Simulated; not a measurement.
input.yaml

```yaml
crystal:
  lattice:
    - [-1.8862394629, 1.8862394629, 1.8862394629]
    - [1.8862394629, -1.8862394629, 1.8862394629]
    - [1.8862394629, 1.8862394629, -1.8862394629]
  atoms:
    - { symbol: Sn, position: [0.0, 0.0, 0.0] }
hamiltonian:
  xc: r2scan
  pseudopotentials:
    kind: paw
    paw:
      Sn: "pseudopotentials/Sn.paw"
basis:
  ecutwfc: 500
  fft_grid_basis: typed
kpoints:
  mp_grid: { grid: [19, 19, 19], shift: [0, 0, 0] }
magnetization:
  spin_polarized: false
scf:
  occupations: { method: fermi_dirac, width: 0.1 }
```

Terminal output

```
Engine: dft, x86_64-unknown-linux-gnu
Pseudopotentials: kind: paw
Pseudopotential: Sn, paw, valence charge 14, recommended cutoff 500 eV (meta_gga) 
Functional definition: r2SCAN
  parameter k0 = 0.174
  parameter k1 = 0.065
  parameter a1 = 4.9479
  exchange = r2scan_x(k0 = k0, k1 = k1, a1 = a1)
  correlation = r2scan_c
Crystal: 1 atoms, lattice volume = 26.844 Å³
Basis set: ecut = 500 eV, 675 PW (Γ), exchange–correlation on 96×96×96 points (64 copies of the dense FFT grid, shifted against one another)
Bands: 11, of which v1, the nominal top of the filled ones, is band 7 counted from 1 (6 counted from 0)
Symmetry: 48 space group operations
Space group: Im-3m (ITA 229), of the structure as read, at distance tolerance 3.0e-5 Å
k-points: 220 of 6859
Non-local potential: Sn, projectors of the file, l = 0: 2, l = 1: 2, l = 2: 2, l = 3: 2
PAW form: soft (Blöchl's): semilocal exchange-correlation on the pseudo side does not see the compensation charge
PAW frozen core: Sn, regenerated for the run's functional (the file was generated under x = pbe(κ = 0.804, μ = 0.2195149727645171), c = pbe(β = 0.06672455060314922))
PAW one-centre angular grid: Sn, 590 points (default); XC on 249 of its mesh's 2787 points in the sphere
Initial density: superposition of atomic densities (neutral atoms: chi_scale 0, normalization atom), corrected by the library's trained network
Initial wavefunctions: pseudopotential atomic-orbital guess
Functional: x = r2scan, c = r2scan; τ floored in thin density (d = 2e-4 eV/Å³)
SCF iter   1: F=—  HF=-6038.395637 eV  |F-HF|=—  |Δ(HF+E_count)|=         —  Δρ=4.88e-3  dr2=2.65e-3  dr2_τ=2.66e-4  ethr=1.77e-3  ⟨swp⟩=5.0  Hψ=14450  notcnv=0
SCF iter   2: F=—  HF=-6038.402836 eV  |F-HF|=—  |Δ(HF+E_count)|=   7.20e-3  Δρ=2.26e-3  dr2=5.64e-4  dr2_τ=2.29e-5  ethr=1.89e-5  ⟨swp⟩=2.0  Hψ=6513  notcnv=0  defer=27
SCF iter   3: F=—  HF=-6038.403257 eV  |F-HF|=—  |Δ(HF+E_count)|=   4.21e-4  Δρ=6.87e-4  dr2=6.31e-5  dr2_τ=3.14e-6  ethr=4.03e-6  ⟨swp⟩=2.0  Hψ=2841  notcnv=0  defer=27
SCF iter   4: F=—  HF=-6038.403313 eV  |F-HF|=—  |Δ(HF+E_count)|=   5.61e-5  Δρ=1.39e-4  dr2=4.39e-6  dr2_τ=2.93e-8  ethr=4.51e-7  ⟨swp⟩=2.9  Hψ=4053  notcnv=0  defer=27
SCF iter   5: F=—  HF=-6038.403322 eV  |F-HF|=—  |Δ(HF+E_count)|=   9.23e-6  Δρ=4.71e-5  dr2=5.63e-7  dr2_τ=1.29e-8  ethr=3.14e-8  ⟨swp⟩=2.0  Hψ=2842  notcnv=0  defer=27
SCF iter   6: F=-6038.403325 eV  HF=-6038.403324 eV  |F-HF|=1.12e-7  |Δ(HF+E_count)|=   1.98e-6  Δρ=1.50e-5  dr2=4.35e-8  dr2_τ=2.24e-9  ethr=7.14e-10  ⟨swp⟩=3.7  Hψ=5561  notcnv=0
SCF 1 converged in 6 iterations: F = -6038.403325 eV  dr2 = 4.35e-8
SCF converged after 6 iterations
Free energy (F): -6038.403325 eV
Harris-Foulkes:  -6038.403324 eV  (|F-HF|=1.12e-7)
Internal energy: -6038.385694 eV  (E = F + TS)
E sigma→0 (E₀):  -6038.394509 eV
Entropy (-TS):   -0.017631 eV (-17.631 meV/atom)
Fermi energy:    10.970487 eV
--- Per-component energies (eV) ---
  E_band       = -87.782859
  E_kinetic    = 185.823535
  E_local      = -814.643810  (includes V_loc(G=0)·N_el)
  E_nonlocal   = -33.117501
  E_hartree    = 516.911699
  E_xc         = -374.999214
  E_vxc        = -104.942007  (∫ρ·V_xc dr)
  E_paw        = -4157.773390  (= ΣΔE_a)
  E_vpaw       = -361.468391  (= ΣTr[D̂ρ^β])
  E_aug_tail   = -0.000000  (compensation charges beyond the density's cutoff)
  E_vtau       = 6.744554  (kinetic-family band-sum trace: ∫τ·v_τ [+ j·A + Jᵃ·Aᵃ] dr)
  E_ewald      = -1361.322331
  E_core_change = 0.735320  (= ΣΔE_core)
  E_smearing   = -0.017631  (= −TS)
  E_closure    = 0.000000  (closes the sum)
  Σ components = -6038.403325   (vs F -6038.403325, Δ=0.00e0)
```

Launched by

```sh
dft run input.yaml --threads 1 --pin off --max-ram 3584MiB --backend cpu --events-out ev --progress --plain --runs-dir out
```

On 1 thread of Intel(R) Xeon(R) Platinum 8259CL CPU @ 2.50GHz (Skylake/Cascade Lake) (shared host) this took about 8.6 s of wall time and 8.6 s of CPU time.
